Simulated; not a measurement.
# CdI2: a single-point run

Wanted: a converged single-point run for CdI2, and a check of what comes out. The structure is shown as the input types it.

Program: an electronic-structure code. Level of theory: density functional or hybrid calculation with the settings of its input, plane waves (as first typed). These are calculated values, not measurements.

## (1) The structure to begin with

Symmetry: P-3m1, No. 164, trigonal system. The conventional cell has a = 4.247 Å, b = 4.247 Å, c = 6.895 Å, α = 90.00°, β = 90.00°, γ = 120.00°. Around Cd (site symmetry -3m) lie 6 I at 2.99 Å. Around I (site symmetry 3m) lie 3 Cd at 2.99 Å.

Coordinates:

```cif
data_structure
_symmetry_space_group_name_H-M 'P 1'
_symmetry_Int_Tables_number 1
_cell_length_a 4.2470
_cell_length_b 4.2470
_cell_length_c 6.8950
_cell_angle_alpha 90.000
_cell_angle_beta 90.000
_cell_angle_gamma 120.000
_cell_volume 107.70
loop_
_atom_site_label
_atom_site_type_symbol
_atom_site_fract_x
_atom_site_fract_y
_atom_site_fract_z
_atom_site_occupancy
Cd1 Cd 0.00000 0.00000 0.00000 1
I1 I 0.33333 0.66667 0.24939 1
I2 I 0.66667 0.33333 0.75061 1
```

## (2) Running it

input.yaml

```yaml
crystal:
  lattice:
    - [4.2470087538, 0.0, 0.0]
    - [-2.1235043769, 3.6780174709, 0.0]
    - [0.0, 0.0, 6.8950250881]
  atoms:
    - { symbol: Cd, position: [0.0, 0.0, 0.0] }
    - { symbol: I, position: [0.3333333333, 0.6666666667, 0.2493934742] }
    - { symbol: I, position: [0.6666666667, 0.3333333333, 0.7506065258] }
kpoints:
  mp_grid: { grid: [6, 6, 4] }
hamiltonian:
  xc: pbe
scf:
  occupations: { method: fixed }
  n_extra_bands: 4
  max_iter: 63
output:
  forces: true
  stress: true
  eigenvalues: true
basis:
  ecutwfc: 40
```

Started as:

```bash
dft run input.yaml --threads 4 --pin off --max-ram 3686MiB --backend cpu --events-out ev --progress --plain --runs-dir out
```

What happens when this is run?

This run ends as converged, with warnings (band overlap at count, cutoff below recommended, metallic iterate). It gives a pressure of -2581 GPa and a largest force of 21.8 eV/Å, which is large; part of it can come from an unrelaxed start.

Look at the input: basis.ecutwfc is 40. The basis cutoff is far too low: the plane waves can't represent the orbitals near the cores. The potentials' recommended cutoff is 420 eV.

The test: delete basis.ecutwfc (the default then holds).

The run behind this (3 atoms in its input) took 1.2 s of wall time on 4 threads (processor not recorded). The program was a development build.
